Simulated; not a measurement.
## AuCu3-type GdMg₃

Method: PBE+U (U_eff = 3 eV on Gd 4f), scalar-relativistic; collinear spin; PAW, 420 eV, Γ-centred 6×6×3 mesh, 0.05 eV Gaussian smearing; PAW files: the program's generated set soft_2.

```yaml
crystal:
  lattice:
    - [4.69705, 0.00000, 4.69705]
    - [0.00000, 4.69705, 4.69705]
    - [0.00000, 0.00000, 9.39411]
  atoms:
    - { symbol: Gd, position: [0.00000, 0.00000, 0.00000] }
    - { symbol: Mg, position: [0.00000, 0.50000, 0.00000] }
    - { symbol: Mg, position: [0.50000, 0.50000, 0.50000] }
    - { symbol: Mg, position: [0.50000, 0.00000, 0.00000] }
    - { symbol: Gd, position: [0.00000, 0.00000, 0.50000] }
    - { symbol: Mg, position: [0.00000, 0.50000, 0.50000] }
    - { symbol: Mg, position: [0.50000, 0.50000, 0.00000] }
    - { symbol: Mg, position: [0.50000, 0.00000, 0.50000] }
```

The start was a prototype's sites filled with these elements. The Crystallography Open Database lists the compound in space group Fm-3m, so this is a trial structure.

Magnetic state: antiferromagnetic, site spin moments Gd 7.52, -7.52 μB.

The pressure at this geometry is -0.1 GPa.

Q: Which orbitals carry the states at the Fermi level, and how many states are there?

A: Within 0.1 eV of it: Gd 5d 91 % (shares among the projected shells, which hold 69 % of the states there; no valence p shell of Gd is among them). The Fermi level sits on a steep edge: the density of states is 16.6, 7.5 and 2.0 states/eV per cell at −0.1, 0 and +0.1 eV.

Density of states (tetrahedra, averaged over 0.5 eV; states/eV per cell of 8 atoms; energy in eV from the Fermi level):

```csv
E (eV),DOS
-5.60,0.3
-5.10,1.0
-4.60,1.8
-4.10,1.3
-3.60,2.7
-3.10,2.2
-2.60,2.9
-2.10,3.5
-1.60,4.3
-1.10,3.9
-0.60,4.6
-0.10,8.4
0.40,2.6
0.90,6.3
1.40,4.5
1.90,29.5
2.40,6.9
2.90,6.3
3.40,7.8
3.90,4.7
4.40,4.4
```

Spin–orbit coupling, which matters for such heavy elements, is left out. Site moments are of spin, integrated over atomic spheres.

Run times: of two timed runs behind this (inputs of 8 atoms), the shorter needed 12 s of wall time and the longer 3.5 min, on 2 threads of Arm Neoverse V2. Of these: PBE+U single point, 12 s. Launch command: `dft run input.yaml --threads 2 --pin off --max-ram 2662MiB --backend cpu --events-out ev --progress --plain --runs-dir out`. The hosts were shared with other jobs. The program was a development build.
